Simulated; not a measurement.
# Run, LaNiO3

input.yaml

```yaml
crystal:
  lattice:
    - [3.96902741, 0.0, 0.0]
    - [0.0, 3.96902741, 0.0]
    - [0.0, 0.0, 3.96902741]
  atoms:
    - { symbol: Ni, position: [0.0, 0.0, 0.0], spin: 3.0 }
    - { symbol: O, position: [0.5, 0.0, 0.0] }
    - { symbol: O, position: [0.0, 0.5, 0.0] }
    - { symbol: O, position: [0.0, 0.0, 0.5] }
    - { symbol: La, position: [0.5, 0.5, 0.5] }
kpoints:
  mp_grid: { grid: [6, 6, 6], shift: [0, 0, 0] }
  band_path:
    path:
      - [0.0, 0.0, 0.0]
      - [0.0, 0.5, 0.0]
      - [0.5, 0.5, 0.0]
      - [0.0, 0.0, 0.0]
      - [0.5, 0.5, 0.5]
      - [0.0, 0.5, 0.0]
      - [0.5, 0.5, 0.5]
      - [0.5, 0.5, 0.0]
    npoints: 8
magnetization:
  spin_polarized: true
scf:
  occupations: { method: fermi_dirac }
  lower_state_search: "off"
  max_iter: 200
hamiltonian:
  pseudopotentials: { kind: paw }
  xc: lda
basis:
  ecutwfc: 420
  fft_grid_basis: typed
output:
  forces: true
  stress: true
  eigenvalues: true
  bader: true
  populations: true
  elf: true
  write_potential: true
  volumetric_format: npy
  dos:
    e_range: [-12, 8]
    de: 0.05
    projected: { site_lists: { La: [La], Ni: [Ni], O: [O] } }
checkpoint:
  read: saved_state
```

The run starts from an earlier solution of this cell. The state carries no moments; the state need not be the lowest.

Excerpt of what it printed:

```
La: projections on atomic orbitals take those of the free atom [Kr 4d10] 4f0 5s2 5p6 5d1 6s2, of charge +0.00 (hamiltonian.pseudopotentials.projection_atoms); the dataset's partial waves leave at most 1.9e-5 of an orbital's norm unspanned inside its sphere
Pseudopotentials: kind: paw
Pseudopotential: Ni, paw, valence charge 18, recommended cutoff 420 eV (normal), Ni.paw
Pseudopotential: O, paw, valence charge 6, recommended cutoff 420 eV (normal), O.paw
Pseudopotential: La, paw, valence charge 11, recommended cutoff 420 eV (normal), La.paw
Functional definition: SPW92
  exchange = slater_x
  correlation = pw_c
Crystal: 5 atoms, lattice volume = 62.525 Å³
Basis set: ecut = 420 eV, 1213 PW (Γ)
Bands: 30, of which v1, the nominal top of the filled ones, is band 24 counted from 1 (23 counted from 0)
Symmetry: 48 space group operations
Space group: Pm-3m (ITA 221), of the structure as read, at distance tolerance 4.0e-5 Å
Magnetic group: BNS 221.92 (UNI 1594), of the structure as read, at distance tolerance 4.0e-5 Å
k-points: 20 of 216
Initial density: read from a saved state, or passed on in memory by an earlier SCF of this step, an earlier step, the calling program or the single point that the run made first
Starting moments: Σ|m| = 3 μB on 1 of 5 sites; this step starts from the density that it was given
Functional: x = slater, c = lda
SCF iter   1: F=—  Δρ=2.22e-2  dr2=4.04e-2  dr2_m=8.51e-2  M=0.001 μB ∫|m|=0.005 μB
SCF iter   2: F=—  Δρ=1.55e-2  dr2=1.96e-2  dr2_m=4.17e-2  M=0.001 μB ∫|m|=0.003 μB
SCF iter   3: F=—  Δρ=7.93e-3  dr2=6.84e-3  dr2_m=2.04e-2  M=0.001 μB ∫|m|=0.002 μB
SCF iter   4: F=—  Δρ=3.45e-4  dr2=7.62e-5  dr2_m=9.08e-7  M=0.000 μB ∫|m|=0.000 μB
SCF iter   5: F=—  Δρ=1.55e-4  dr2=1.38e-5  dr2_m=5.72e-7  M=0.000 μB ∫|m|=0.000 μB
SCF iter   6: F=—  Δρ=9.88e-5  dr2=5.71e-6  dr2_m=3.24e-7  M=0.000 μB ∫|m|=0.000 μB
SCF iter   7: F=—  Δρ=2.93e-5  dr2=4.34e-7  dr2_m=1.85e-7  M=0.000 μB ∫|m|=0.000 μB
SCF iter   8: F=—  Δρ=2.21e-5  dr2=2.30e-7  dr2_m=1.08e-7  M=0.000 μB ∫|m|=0.000 μB
SCF iter   9: F=-13518.1956 eV  Δρ=1.23e-5  dr2=4.01e-9  dr2_m=6.48e-8  M=0.000 μB ∫|m|=0.000 μB
SCF iter  10: F=-13518.1956 eV  Δρ=9.19e-6  dr2=1.30e-9  dr2_m=3.99e-8  M=0.000 μB ∫|m|=0.000 μB
SCF iter  11: F=-13518.1956 eV  Δρ=6.59e-6  dr2=4.45e-8  dr2_m=1.55e-9  M=0.000 μB ∫|m|=0.000 μB
SCF iter  12: F=-13518.1956 eV  Δρ=1.70e-6  dr2=6.04e-10  dr2_m=6.69e-10  M=0.000 μB ∫|m|=0.000 μB
SCF iter  13: F=-13518.1956 eV  Δρ=1.66e-6  dr2=2.16e-9  dr2_m=2.04e-10  M=0.000 μB ∫|m|=0.000 μB
SCF iter  14: F=-13518.1956 eV  Δρ=7.00e-7  dr2=5.62e-10  dr2_m=1.07e-11  M=0.000 μB ∫|m|=0.000 μB
Magnetization: 0.0000 μB (23.5000 up, 23.5000 down)
Absolute magnetization: 0.0000 μB (∫|ρ↑−ρ↓|, with the PAW one-centre terms)
Spin contamination: 0.0000 ħ² per cell (⟨S²⟩ above its minimum at these occupations)
Per-site moments (μB) at R_I (Å): [(2.915e-6, 0.8186), (3.546e-7, 0.8186), (3.546e-7, 0.8186), (3.546e-7, 0.8186), (-1.427e-7, 1.1577)]
Free energy (F): -13518.1956 eV
Harris-Foulkes:  -13518.1956 eV  (|F-HF|=6.24e-10)
Internal energy: -13518.1344 eV  (E = F + TS)
E sigma→0 (E₀):  -13518.1650 eV
Entropy (-TS):   -0.0613 eV (-12.257 meV/atom)
Fermi energy:    11.1137 eV
--- Stress (GPa, compression-positive) ---
      -26.7052       0.0000       0.0000
        0.0000     -26.7052       0.0000
        0.0000       0.0000     -26.7052
  P = ⅓ Tr σ = -26.7052 GPa (-267.052 kbar)
--- Löwdin populations: 5 sites ---
  site symbol       q [e]    m [muB]
     0     Ni     16.8396     0.0000
     1      O      6.6604     0.0000
     2      O      6.6604     0.0000
     3      O      6.6604     0.0000
     4     La     10.0173     0.0000
  spilling = 0.0034 (of n_electrons = 47.0000)
```

Origin: a known structure type with other elements, at an estimated volume, so it need not be a known compound. Caveats: an odd electron count with no moments left, so an order that this cell can't hold may lie lower; atoms or cell far from equilibrium; f levels without a U or exact exchange are poorly placed.

Timing: the run behind this (5 atoms in its input) needed 49 s on one thread (processor not recorded). The program was a development build.
